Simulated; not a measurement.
An ordered 4-atom cell of Sr2SeO on the rocksalt lattice (P4/mmm), relaxed with r2SCAN, was run in a plane-wave code under altered settings. All numbers are computed, without spin polarisation but where a row says otherwise.

```
CELL_PARAMETERS angstrom
4.13159 0.00000 0.00000
0.00000 4.13159 0.00000
0.00000 0.00000 5.85074
ATOMIC_POSITIONS crystal
O 0.00000 0.00000 0.00000
Sr 0.00000 0.00000 0.50000
Se 0.50000 0.50000 0.50000
Sr 0.50000 0.50000 0.00000
```

The base run's other keys:
```yaml
kpoints:
  mp_grid: { grid: [4, 4, 2] }
hamiltonian:
  xc: hse06
scf:
  occupations: { method: fixed }
  n_extra_bands: 5
```

It takes 13 iterations with 1923 plane waves at 420 eV and 12 k points, and leaves a mean stress of +0.09 GPa. The gap over this mesh is 3.115 eV. It ran on 4 threads of Arm Neoverse N1, on a shared host.

Outcomes, with energy and stress as changes against the base:
```
                               setting    outcome  ΔF (meV/atom)  Δ mean stress (GPa)  gap on the mesh (eV)  iterations  wall time
     scf.exx.singularity: wigner_seitz  converged            0.0                  0.0                 3.115          13       19 s
PBE hybrid, exx coeff 0.05, unscreened  converged              –                 +0.7                 2.350          11       17 s
                    basis.ecutwfc: 500  converged           -1.1                  0.0                 3.115          13       25 s
```
A dash marks a value that wasn't obtained or can't be compared. Stress is positive in compression. The base took 19 s. The base's mesh is coarse for a hybrid, so its own values aren't converged.

- PBE hybrid, exx coeff 0.05, unscreened. That is 5 % exact exchange, at all ranges, against HSE06's 25 % screened at 0.208 1/Å. The mean stress moves by +0.7 GPa and the gap on the mesh by -0.765 eV (to 2.350). Totals of different functionals aren't comparable.
- basis.ecutwfc: 500. 2509 plane waves in place of 1923. The free energy moves by -1.1 meV an atom, the mean stress by 0.0 GPa and the gap on the mesh by 0.000 eV (to 3.115). The base cutoff was converged to that degree.

Within 1 meV an atom, 0.1 GPa and 0.005 eV of the base stay: scf.exx.singularity: wigner_seitz.

Spin-orbit coupling is left out.

The stress of a hybrid is loosely converged in these runs.

The meshes of the hybrids are coarse, so their gaps aren't converged to the digits shown.
